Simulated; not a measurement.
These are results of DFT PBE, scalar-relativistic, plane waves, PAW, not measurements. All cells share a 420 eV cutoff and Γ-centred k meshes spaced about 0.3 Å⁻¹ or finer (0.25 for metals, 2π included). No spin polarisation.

All energies are static (0 K, no zero-point motion).

Two forms of Be2S were relaxed alike.

A.

```yaml
crystal:
  lattice:
    - [3.25550, 0.00000, 0.00000]
    - [-1.62775, 2.81934, 0.00000]
    - [0.00000, 0.00000, 4.44923]
  atoms:
    - { symbol: Be, position: [0.33333, 0.66667, 0.73438] }
    - { symbol: Be, position: [0.33333, 0.66667, 0.26562] }
    - { symbol: S, position: [0.00000, 0.00000, 0.00000] }
```

B.

```yaml
crystal:
  lattice:
    - [4.54536, 0.00000, 0.00000]
    - [0.00000, 4.54536, 0.00000]
    - [0.00000, 0.00000, 5.61062]
  atoms:
    - { symbol: Be, position: [0.68972, 0.18972, 0.71748] }
    - { symbol: Be, position: [0.31028, 0.81028, 0.71748] }
    - { symbol: Be, position: [0.81028, 0.68972, 0.71748] }
    - { symbol: Be, position: [0.18972, 0.31028, 0.71748] }
    - { symbol: S, position: [0.00000, 0.00000, 0.93825] }
    - { symbol: S, position: [0.50000, 0.50000, 0.93825] }
```

**Question.** Which form is favoured at zero pressure, and by what margin per atom?

**Answer.** B is lower, by 33 meV/atom. A has space group P-6m2 (No. 187), 13.6 Å³/atom and no gap on its mesh; B has space group P4bm (No. 100), 19.3 Å³/atom and a gap of 1.72 eV. Counting S atoms around Be (those within 1.25 times the shortest such distance or 1.15 times the sum of covalent radii), A has Be 3 and B has Be 2. In A, Be has 1 Be at 2.09 Å, 3 S at 2.22 Å and 1 Be at 2.36 Å; S has 6 Be at 2.22 Å. In B, Be is surrounded by 2 S at 2.07 Å and 5 Be at 2.34–2.44 Å; S is surrounded by 4 Be at 2.07 Å. Both come from trial cells of a structure search, whose lowest cell (Pnma, 15.1 Å³/atom) lies 0.31 eV/atom below the lower of the two.

No dispersion correction is applied, so the spacing and binding between layers, chains or molecules are poorly described (P4bm), and this can change margins and order among such cells. Kohn–Sham gaps at this level usually fall short of measured ones. Cells relaxed within their symmetry can be saddle points. Some types were kept out of the candidates beforehand, so the set may lack a known form.

Timing: 3 of the runs behind this (PBE cell relaxation; inputs of 3 to 12 atoms) took 17 s to 4 min of wall time each, on one thread of Intel Xeon at 2.7 GHz. Launch command: `dft run input.yaml --threads 1 --pin off --max-ram 2560MiB --backend cpu --events-out ev --progress --plain --runs-dir out`. The hosts were shared, so the times are rough. The program was a development build.
